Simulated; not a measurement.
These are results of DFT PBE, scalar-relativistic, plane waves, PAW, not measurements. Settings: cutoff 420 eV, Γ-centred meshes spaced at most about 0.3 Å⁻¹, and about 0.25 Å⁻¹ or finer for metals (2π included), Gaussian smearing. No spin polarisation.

These are static total energies at zero pressure.

**Question.** Which of these relaxed structures of Ta4Ga is the lowest in energy?
A. Space group P-3m1 (No. 164), trigonal, a = 2.920 Å, c = 12.269 Å. Around Ta on its first site lie 3 Ga at 2.86 Å and 9 Ta at 2.92–3.06 Å; Ta on its second site has 12 Ta at 2.92–3.07 Å; Ga is surrounded by 6 Ta at 2.86 Å and 6 Ga at 2.92 Å.
B. Space group Cmmm (No. 65), orthorhombic, a = 6.853 Å, b = 8.089 Å, c = 3.533 Å. Ta on a site of symmetry m2m has 1 Ga at 2.54 Å, 4 Ta at 2.80 Å, 1 Ta at 3.00 Å and 8 Ta at 3.53–3.61 Å; around Ta on a site of symmetry 2mm lie 2 Ga at 2.56 Å, 4 Ta at 2.80 Å, 1 Ta at 3.13 Å and 7 Ta at 3.53–3.72 Å; Ga is surrounded by 6 Ta at 2.54–2.56 Å.
C. Space group Im-3m (No. 229), cubic, a = 5.918 Å. Around Ta lie 2 Ga at 2.56 Å and 6 Ta at 2.96 Å; around Ga lie 8 Ta at 2.56 Å.

**Answer.** A. The next of these, B, lies 0.33 eV/atom higher. Counting all near atoms (those within 1.25 times the shortest distance at each site; a plus sign parts nearer from farther groups; a slash parts the counts of unlike sites): A has Ta 12, Ga 12; B has Ta 6/6+1, Ga 6; C has Ta 2+6, Ga 8. All come from invented guesses. Even the lowest of the cells shown lies +0.14 eV/atom against the elements.

Spin–orbit coupling, which can matter for Ta, is left out. Cells relaxed within their symmetry can be saddle points. Some types were kept out of the candidates beforehand, so the set may lack a known form.
